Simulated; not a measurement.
All numbers below come from DFT PBE, scalar-relativistic, plane waves, PAW. All cells share a 420 eV cutoff and Γ-centred k meshes spaced at most about 0.3 Å⁻¹ (about 0.25 or finer for metals, 2π included). Spin is collinear in cells that carry moments; the others ran without spin or lost their moments.

All energies are static (0 K, no zero-point motion).

Question: Which of these relaxed structures of Zr2NbN3 is the lowest in energy?
A.
(parallel moments up to 1.6 μB)
Space group P6/mmm (No. 191). a = 5.684 Å, b = 5.684 Å, c = 2.965 Å, α = 90.00°, β = 90.00°, γ = 120.00°
```
atom  site  symmetry       x       y       z
  Zr    2c      -6m2  0.6667  0.3333  0.0000
  Nb    1a     6/mmm  0.0000  0.0000  0.0000
   N    3g       mmm  0.0000  0.5000  0.5000
```

B.
(no moments)
Space group P-4m2 (No. 115). a = 3.099 Å, b = 3.099 Å, c = 8.431 Å, α = 90.00°, β = 90.00°, γ = 90.00°
```tsv
atom	site	symmetry	x	y	z
Zr	2g	2mm.	0.0000	0.5000	0.6459
Nb	1a	-4m2	0.0000	0.0000	0.0000
N	1b	-4m2	0.5000	0.5000	0.0000
N	2g	2mm.	0.0000	0.5000	0.3774
```

C.
(no moments)
Space group P6/mmm (No. 191). a = 5.410 Å, b = 5.410 Å, c = 3.061 Å, α = 90.00°, β = 90.00°, γ = 120.00°
```tsv
atom	site	symmetry	x	y	z
Zr	2c	-6m2	0.3333	0.6667	0.0000
Nb	1b	6/mmm	0.0000	0.0000	0.5000
N	3g	mmm	0.5000	0.0000	0.5000
```

D.
(no moments)
Space group P4/mmm (No. 123). a = 3.152 Å, b = 3.152 Å, c = 9.044 Å, α = 90.00°, β = 90.00°, γ = 90.00°
```tsv
atom	site	symmetry	x	y	z
Zr	2h	4mm	0.5000	0.5000	0.7118
Nb	1a	4/mmm	0.0000	0.0000	0.0000
N	2g	4mm	0.0000	0.0000	0.7720
N	1d	4/mmm	0.5000	0.5000	0.5000
```

Answer: B. The next of these, C, lies 96 meV/atom higher. Counting N atoms around Nb and Zr (those within 1.25 times the shortest such distance or 1.15 times the sum of covalent radii; a plus sign parts nearer from farther groups; the shortest distance is added where it is long for a bond): B has Zr 5, Nb 4; C has Zr 6, Nb 6; D has Zr 1+4, Nb 2; A has Zr 6, Nb 12 from 3.2 Å. All come from invented guesses.

Another magnetic order may lie lower. Cells relaxed within their symmetry can be saddle points. Some types were kept out of the candidates beforehand, so the set may lack a known form.
